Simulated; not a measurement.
# CuO (Pm-3m): reference runs

Reference runs on CuO: the cell as given and a disturbed copy.

All numbers are computed with an electronic-structure code; they aren't measurements. Logs are shortened: lines on timing, memory, paths and dates and some standing lists are left out, and cuts for length are marked.

**1. The structure**

It takes space group Pm-3m (No. 221, cubic). Conventional cell: a = 2.553 Å, b = 2.553 Å, c = 2.553 Å, α = 90.00°, β = 90.00°, γ = 90.00°. Cu (site symmetry m-3m) is surrounded by 8 O at 2.21 Å. O (site symmetry m-3m) has 8 Cu at 2.21 Å as nearest neighbours.

Measurements of this composition are mostly on another form, of space group No. 15.

**2. Single point, PBE**

Input file input.yaml:

```yaml
crystal:
  lattice:
    - [2.55255061, 0.0, 0.0]
    - [0.0, 2.55255061, 0.0]
    - [0.0, 0.0, 2.55255061]
  atoms:
    - { symbol: Cu, position: [0.0, 0.0, 0.0] }
    - { symbol: O, position: [0.5, 0.5, 0.5] }
hamiltonian:
  xc: pbe
  pseudopotentials: { kind: paw }
kpoints:
  mp_grid: { grid: [10, 10, 10] }
scf:
  occupations: { method: fermi_dirac, width: 0.05 }
output:
  forces: true
  stress: true
  eigenvalues: true
```

Potentials or basis: built-in PAW.

Started as:

```bash
dft run input.yaml --threads 2 --pin off --max-ram 5120MiB --backend cpu --events-out ev --progress --plain --runs-dir out
```

Log:

```text
Warning: RAYON_NUM_THREADS=2 ignored (pool sized by the plan → 2); use --threads N
Engine: dft, x86_64-unknown-linux-gnu
Pseudopotentials: kind: paw
Pseudopotential: Cu, paw, valence charge 19, recommended cutoff 420 eV (normal), Cu.paw
Pseudopotential: O, paw, valence charge 6, recommended cutoff 420 eV (normal), O.paw
Functional definition: PBE
  parameter kappa = 0.804
  parameter beta = 0.06672455060314922
  exchange = pbe_x(kappa = kappa, mu = beta*pi^2/3)
  correlation = pbe_c(beta = beta)
Crystal: 2 atoms, lattice volume = 16.631 Å³
Basis set: ecut = 420 eV, 341 PW (Γ), exchange–correlation on 36×36×36 points (8 copies of the dense FFT grid, shifted against one another)
Bands: 17, of which v1, the nominal top of the filled ones, is band 13 counted from 1 (12 counted from 0)
Symmetry: 48 space group operations
Space group: Pm-3m (ITA 221), of the structure as read, at distance tolerance 2.6e-5 Å
k-points: 56 of 1000
Non-local potential: Cu, projectors of the file, l = 0: 3, l = 1: 2, l = 2: 3, l = 3: 1
Non-local potential: O, projectors of the file, l = 0: 2, l = 1: 2, l = 2: 1
PAW form: soft (Blöchl's): semilocal exchange-correlation on the pseudo side does not see the compensation charge
PAW one-centre angular grid: Cu, 590 points (default); XC on 64 Gauss nodes
PAW one-centre angular grid: O, 110 points (default); XC on 64 Gauss nodes
Initial density: superposition of atomic densities (neutral atoms: chi_scale 0, normalization atom), corrected by the library's trained network
Initial wavefunctions: pseudopotential atomic-orbital guess
Functional: x = pbe(κ = 0.804, μ = 0.2195149727645171), c = pbe(β = 0.06672455060314922)
SCF iter   1: F=—  HF=-7189.905788 eV  |F-HF|=—  |Δ(HF+E_count)|=         —  Δρ=8.92e-3  dr2=1.02e-2  ethr=1.77e-3  ⟨swp⟩=5.2  Hψ=4058  notcnv=0
preconditioner: auto → none  [metal: Δε(μ)=0.032 eV  Ē_g=15.870 eV  σ=0.050 eV  W_gap=0.16  n_scr=6 (ndim 8)  ℏωp=37.5 eV  f_vac=0.000  D(μ)=2.75/eV (n_scr^D=32)  sad-step TF]
SCF iter   2: F=—  HF=-7189.905449 eV  |F-HF|=—  |Δ(HF+E_count)|=   3.39e-4  Δρ=5.22e-3  dr2=4.34e-3  ethr=4.08e-5  ⟨swp⟩=1.0  Hψ=1400  notcnv=0
SCF iter   3: F=—  HF=-7189.905035 eV  |F-HF|=—  |Δ(HF+E_count)|=   4.14e-4  Δρ=2.14e-3  dr2=4.50e-4  ethr=1.74e-5  ⟨swp⟩=1.0  Hψ=959  notcnv=0
SCF iter   4: F=—  HF=-7189.904897 eV  |F-HF|=—  |Δ(HF+E_count)|=   1.38e-4  Δρ=2.32e-4  dr2=2.04e-6  ethr=1.80e-6  ⟨swp⟩=2.1  Hψ=1343  notcnv=0
SCF iter   5: F=—  HF=-7189.904825 eV  |F-HF|=—  |Δ(HF+E_count)|=   7.21e-5  Δρ=4.88e-5  dr2=1.88e-7  ethr=8.15e-9  ⟨swp⟩=2.0  Hψ=1656  notcnv=0
SCF iter   6: F=-7189.904825 eV  HF=-7189.904825 eV  |F-HF|=9.38e-10  |Δ(HF+E_count)|=   2.58e-8  Δρ=4.29e-6  dr2=1.73e-9  ethr=4.00e-10  ⟨swp⟩=5.0  Hψ=4175  notcnv=0
SCF 1 converged in 6 iterations: F = -7189.904825 eV  dr2 = 1.73e-9
SCF converged after 6 iterations
Free energy (F): -7189.904825 eV
Harris-Foulkes:  -7189.904825 eV  (|F-HF|=9.38e-10)
Internal energy: -7189.882529 eV  (E = F + TS)
E sigma→0 (E₀):  -7189.893677 eV
Entropy (-TS):   -0.022295 eV (-11.148 meV/atom)
Fermi energy:    15.627699 eV
--- Per-component energies (eV) ---
  E_band       = -334.712921
  E_kinetic    = 473.281166
  E_local      = -4306.431689  (includes V_loc(G=0)·N_el)
  E_nonlocal   = 444.973009
  E_hartree    = 1877.697626
  E_xc         = -162.350700
  E_vxc        = -208.526388  (∫ρ·V_xc dr)
  E_paw        = -1824.137872  (= ΣΔE_a)
  E_vpaw       = -493.406292  (= ΣTr[D̂ρ^β])
  E_aug_tail   = 0.002769  (compensation charges beyond the density's cutoff)
  E_ewald      = -3692.916837
  E_smearing   = -0.022295  (= −TS)
  E_closure    = -0.000000  (closes the sum)
  Σ components = -7189.904825   (vs F -7189.904825, Δ=0.00e0)
--- Forces (eV/Å), atoms counted from 1 ---
  atom   1  Cu    -0.00000000     0.00000000     0.00000000
  atom   2  O      0.00000000    -0.00000000    -0.00000000
  max |Σ_I F_I| component: 7.00e-30 eV/Å
--- Stress (GPa, compression-positive) ---
       20.823020      -0.000000       0.000000
       -0.000000      20.823020      -0.000000
        0.000000       0.000000      20.823020
  P = ⅓ Tr σ = 20.8230 GPa (208.230 kbar)
--- Band table (eV; the first three rows and the last of 56) ---
  k-point 0: bands = ["-96.6734", "-54.0346", "-54.0346", "-54.0346", "-4.5317", "11.9406", "11.9406", "13.4996", "13.4996", "13.4996", "13.8995", "13.8995", "13.8995", "16.8554", "31.7876", "31.7876", "36.4905"]
  k-point 1: bands = ["-96.6728", "-54.0402", "-54.0341", "-54.0341", "-4.4150", "11.5622", "11.9698", "13.0673", "13.0673", "13.1393", "13.9061", "14.3760", "14.3760", "17.5947", "31.1347", "31.8829", "36.3002"]
  k-point 2: bands = ["-96.6717", "-54.0549", "-54.0329", "-54.0329", "-4.0901", "10.1887", "12.0469", "12.5641", "12.5641", "13.2635", "13.9234", "14.9980", "14.9980", "18.9001", "29.5452", "32.1653", "35.7375"]
  k-point 55: bands = ["-96.6591", "-54.0817", "-54.0817", "-54.0817", "-1.1114", "8.9795", "8.9795", "8.9795", "14.4327", "14.4327", "16.0069", "16.0069", "16.0069", "22.6944", "22.6944", "22.6944", "29.9197"]
```

It took 0.73 s on 2 threads of Intel Xeon Platinum 8488C (Sapphire Rapids), shared host; peak memory 0.34 GiB.

What came out:

```
Free energy            : -7189.9048 eV
Pressure               : 20.8 GPa
Band gap on the k mesh : none (metal or under the smearing width)
```

Levels at points of the mesh, in eV from the Fermi level:
| k point | band 11 | band 12 | band 13 | band 14 | band 15 | band 16 |
| --- | --- | --- | --- | --- | --- | --- |
| (0.00, 0.00, 0.00) | -1.73 | -1.73 | -1.73 | 1.23 | 16.16 | 16.16 |
| (0.00, 0.00, -0.50) | -1.21 | 0.46 | 0.46 | 6.92 | 8.65 | 17.79 |
| (0.00, -0.50, -0.50) | -2.25 | -1.23 | -1.07 | 5.56 | 12.05 | 12.05 |
| (-0.50, -0.50, -0.50) | 0.38 | 0.38 | 0.38 | 7.07 | 7.07 | 7.07 |

Caveat: so large a pressure means that the cell lies far from this level's equilibrium, or that cutoff or potentials fall short; the pressure holds a Pulay correction of +0.8 GPa for the finite cutoff; an odd number of electrons without spin polarisation forces a metal; a magnetic or distorted state may lie lower; the run has no spin polarisation; semilocal functionals often make such compounds metallic where correlation or magnetic order opens a gap, which also shifts bond lengths. With open d or f shells a metallic result of PBE can be an artefact of self-interaction; +U or a hybrid may open a gap.

**3. Single point, PBE (atoms moved at random, drawn with an rms of 0.05 Å)**

Changes to input.yaml since step 2:

```diff
@@ -6,4 +6,4 @@
   atoms:
-    - { symbol: Cu, position: [0.0, 0.0, 0.0] }
-    - { symbol: O, position: [0.5, 0.5, 0.5] }
+    - { symbol: Cu, position: [0.012894, 0.002747, -0.003667] }
+    - { symbol: O, position: [0.483761, 0.502269, 0.500364] }
 hamiltonian:
@@ -19 +19,5 @@
   eigenvalues: true
+  write_density: true
+  write_potential: true
+  elf: true
+  volumetric_format: npy
```

Potentials or basis: built-in PAW.

Started as:

```bash
dft run input.yaml --threads 2 --pin off --max-ram 5120MiB --backend cpu --events-out ev --progress --plain --runs-dir out
```

Run time: 7.5 s. Hardware: 2 threads of Intel Xeon Platinum 8488C (Sapphire Rapids), shared host; peak memory 0.51 GiB.

Results (log left out):

```
Free energy            : -7189.8978 eV
Pressure               : 21.4 GPa
Largest force          : 0.182 eV/Å
Band gap on the k mesh : none (metal or under the smearing width)
```

Forces on the atoms (eV/Å):
```
Cu  -0.180 -0.003  0.027
O    0.180  0.003 -0.027
```

Stress tensor (GPa, compression positive):
```
21.23  0.00 -0.04
 0.00 21.44  0.00
-0.04  0.00 21.44
```

Levels at points of the mesh, in eV from the Fermi level:
```tsv
k point	band 11	band 12	band 13	band 14	band 15	band 16
(0.00, 0.00, 0.00)	-1.74	-1.65	-1.65	1.22	16.05	16.15
(0.00, 0.00, -0.50)	-1.22	0.41	0.47	6.94	8.62	17.82
(0.00, -0.50, 0.00)	-1.22	0.41	0.46	6.94	8.62	17.82
(0.00, -0.50, -0.50)	-2.25	-1.24	-0.99	5.55	12.07	12.07
(-0.50, 0.00, 0.00)	-1.20	0.44	0.45	6.91	8.65	17.79
(-0.50, 0.00, -0.50)	-2.25	-1.23	-0.99	5.52	12.06	12.10
(-0.50, -0.50, 0.00)	-2.25	-1.23	-0.99	5.52	12.06	12.10
(-0.50, -0.50, -0.50)	0.35	0.35	0.37	7.07	7.11	7.11
```

Caveat: the pressure holds a Pulay correction of +0.9 GPa for the finite cutoff; an odd number of electrons without spin polarisation forces a metal; a magnetic or distorted state may lie lower; the run has no spin polarisation; semilocal functionals often make such compounds metallic where correlation or magnetic order opens a gap, which also shifts bond lengths.
